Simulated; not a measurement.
**Energy ranking of Si2Sn3 structures**

Computed with an electronic-structure code, DFT PBE, scalar-relativistic, plane waves, PAW. All cells share a 420 eV cutoff and Γ-centred k meshes spaced at most about 0.3 Å⁻¹ (about 0.25 or finer for metals, 2π included). No spin polarisation.

Formation energies are uncorrected and refer to the elements' standard structures at the same level. The references include grey tin.

Temperature and zero-point effects are left out. Larger cells and other orderings weren't all tried, so the list isn't exhaustive. The k mesh leaves some 4 meV/atom of noise in the energy of each metallic cell.

Invented guesses were relaxed alike, and ends that match in structure were merged. ΔE counts from the first row. Coordination counts Si atoms around Sn (those within 1.25 times the shortest such distance or 1.15 times the sum of covalent radii, 1.27 where that leaves under three; a plus sign parts nearer from farther groups; the shortest distance is added where it exceeds 1.18 times the sum of covalent radii; a slash parts the counts of unlike sites). The ends were matched against large subsets of the Crystallography Open Database and the Materials Project, so a missing match doesn't prove that a structure is unreported.

```tsv
#	reached from	type and space group	atoms	Å³/atom	coordination	ΔE (meV/atom)	gap on mesh (eV)	in databases
1	Si and Sn ordered on fcc sites	R-3m (No. 166)	5	24.1	Sn 3 from 3.0 Å/6+2 from 4.9 Å	0	0.00	no match
2	Si and Sn ordered on hcp sites	P-3m1 (No. 164)	10	24.5	Sn 1 from 4.8 Å/4 from 3.0 Å	15	0.00	no match
3	Si and Sn ordered on hcp sites	P6_3/mmc (No. 194)	10	24.5	Sn 2 from 4.8 Å/4 from 3.0 Å	16	0.00	no match
4	Si and Sn ordered on fcc sites, changed on relaxing	I4/mmm (No. 139)	5	22.9	Sn 5 from 3.0 Å/2+8 from 4.6 Å	71	0.00	no match
5	Si and Sn ordered on hcp sites	P-6m2 (No. 187)	10	24.0	Sn 2 from 4.4 Å/3/3+1 from 3.0 Å	83	0.00	no match
6	Si/Sn ordered on a cell of Si	P6/mmm (No. 191)	5	23.8	Sn 1/2+12 from 5.9 Å	188	0.00	no match
```

The lowest: Space group R-3m (No. 166), trigonal, a = 3.781 Å, c = 29.203 Å. Around Si lie 3 Si at 2.41 Å, 3 Sn at 2.95 Å and 3 Sn at 3.73 Å; Sn on a site of symmetry 3m has 3 Si at 2.95 Å, 3 Sn at 3.22 Å, 3 Si at 3.73 Å and 6 Sn at 3.78 Å; Sn on a site of symmetry -3m is surrounded by 6 Sn at 3.22 Å and 6 Sn at 3.78 Å. Its energy over the elements is +0.19 eV/atom. The separate elements lie lower, so it is unstable against them. An observed structure of this formula, if there is one, may be missing.

```
CELL_PARAMETERS angstrom
1.89048 1.09147 9.73432
-1.89048 1.09147 9.73432
0.00000 -2.18293 9.73432
ATOMIC_POSITIONS crystal
Si 0.18430 0.18430 0.18430
Si 0.81570 0.81570 0.81570
Sn 0.41426 0.41426 0.41426
Sn 0.00000 0.00000 0.00000
Sn 0.58574 0.58574 0.58574
```

The second: Space group P-3m1 (No. 164), trigonal, a = 3.651 Å, c = 21.195 Å. Around Si on its first site lie 3 Si at 2.36 Å, 3 Sn at 3.02 Å and 1 Sn at 3.25 Å; Si on its second site has 3 Si at 2.36 Å, 3 Sn at 3.03 Å and 1 Sn at 3.23 Å; Sn on its first site has 3 Si at 3.03 Å, 1 Si at 3.25 Å, 3 Sn at 3.34 Å and 6 Sn at 3.65 Å; Sn on its second site has 6 Sn at 3.30–3.34 Å and 6 Sn at 3.65 Å; 1 more site not described. Counting Si atoms around Sn, the first has Sn 3 from 3.0 Å/6+2 from 4.9 Å and the second has Sn 1 from 4.8 Å/4 from 3.0 Å. Cells relaxed within their symmetry can be saddle points.

```
Si Sn
1.0
     3.65098    0.00000    0.00000
    -1.82549    3.16184    0.00000
     0.00000    0.00000   21.19492
Si Sn
4 6
Direct
  0.33333 0.66667 0.66477
  0.33333 0.66667 0.28470
  0.66667 0.33333 0.71530
  0.66667 0.33333 0.33524
  0.33333 0.66667 0.81805
  0.33333 0.66667 0.06001
  0.33333 0.66667 0.43709
  0.66667 0.33333 0.93999
  0.66667 0.33333 0.18195
  0.66667 0.33333 0.56291
```

Some candidate types were left out of the draw beforehand, so a known form may be missing.
